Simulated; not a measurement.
**ThAu2Si2 (ThCr2Si2 type): other levels of theory at one geometry**

The task here is to estimate one member of a computed series from the others.

Program: an electronic-structure code. Level of theory: DFT at several levels, plane waves, PAW. These are calculated values, not measurements.

3 further runs of the same task are left out: 1 for a known fault of the program, 2 that didn't finish.

### The starting structure

Symmetry: I4/mmm, No. 139, tetragonal system. Conventional cell: a = 4.364 Å, b = 4.364 Å, c = 10.176 Å, α = 90.00°, β = 90.00°, γ = 90.00°. Th (site symmetry 4/mmm) is surrounded by 8 Si at 3.30 Å and 8 Au at 3.35 Å. Au (site symmetry -4m2) is surrounded by 4 Si at 2.58 Å. Si (site symmetry 4mm) is surrounded by 1 Si at 2.32 Å and 4 Au at 2.58 Å and 4 Th at 3.30 Å.

Coordinates:

```xyz
5
Lattice="-2.1818 2.1818 5.0878 2.1818 -2.1818 5.0878 2.1818 2.1818 -5.0878" Properties=species:S:1:pos:R:3 pbc="T T T"
Th    0.0000    0.0000    0.0000
Au    0.0000    2.1818    2.5439
Au    2.1818    0.0000    2.5439
Si    0.0000    0.0000    3.9285
Si    0.0000    0.0000    6.2471
```

This cell comes from an earlier session at PBE: 19.376 Å³/atom at 0.00 GPa, on a 10×10×10 mesh, no gap.

Levels to run: PBE+SOC; r²SCAN; PBEsol; LDA. Hardware: 4 threads of Arm Neoverse V2, shared host.

The first run:

The input, input.yaml:

```yaml
crystal:
  lattice:
    - [-2.1818262785, 2.1818262785, 5.087829203]
    - [2.1818262785, -2.1818262785, 5.087829203]
    - [2.1818262785, 2.1818262785, -5.087829203]
  atoms:
    - { symbol: Th, position: [0.0, 0.0, 0.0] }
    - { symbol: Au, position: [0.75, 0.25, 0.5] }
    - { symbol: Au, position: [0.25, 0.75, 0.5] }
    - { symbol: Si, position: [0.3860694267, 0.3860694267, 0.0] }
    - { symbol: Si, position: [0.6139305733, 0.6139305733, 0.0] }
basis:
  ecutwfc: 420
  ecutrho_ratio: 4
kpoints:
  mp_grid: { grid: [10, 10, 10] }
hamiltonian:
  xc: pbe
scf:
  occupations: { method: gaussian, width: 0.05 }
output:
  forces: true
  stress: true
  eigenvalues: true
  populations: true
  hubbard: { sites: [{ species: Th, l: f }] }
  dos: { projected: true, de: 0.02 }
  write_density: true
  write_potential: true
  elf: true
  volumetric_format: npy
magnetization:
  noncollinear: true
  spin_orbit: true
```

Command:

```console
$ dft run input.yaml --threads 4 --pin off --max-ram 8192MiB --backend cpu --events-out ev --progress --plain --runs-dir out
```

Among the steps run: PBE+SOC; r²SCAN; PBEsol; LDA.

One of the session's tables, all rows but one given; the rest of the session is left out.

```
  level  pressure (GPa)
    PBE             0.0
    LDA            -7.3
 PBEsol               ?
PBE+SOC            -0.8
 r²SCAN            -1.7
```

Q: Estimate the row for PBEsol from the others.

The run gave: pressure (GPa): -4.8. In the column «pressure (GPa)» it lies between LDA (-7.3) and r²SCAN (-1.7).

The pressure runs from -7.3 GPa (LDA) to 0.0 GPa (PBE); a negative pressure means that level wants a smaller cell, a positive one a larger cell. Total energies of different levels have different zeros and can't be compared.
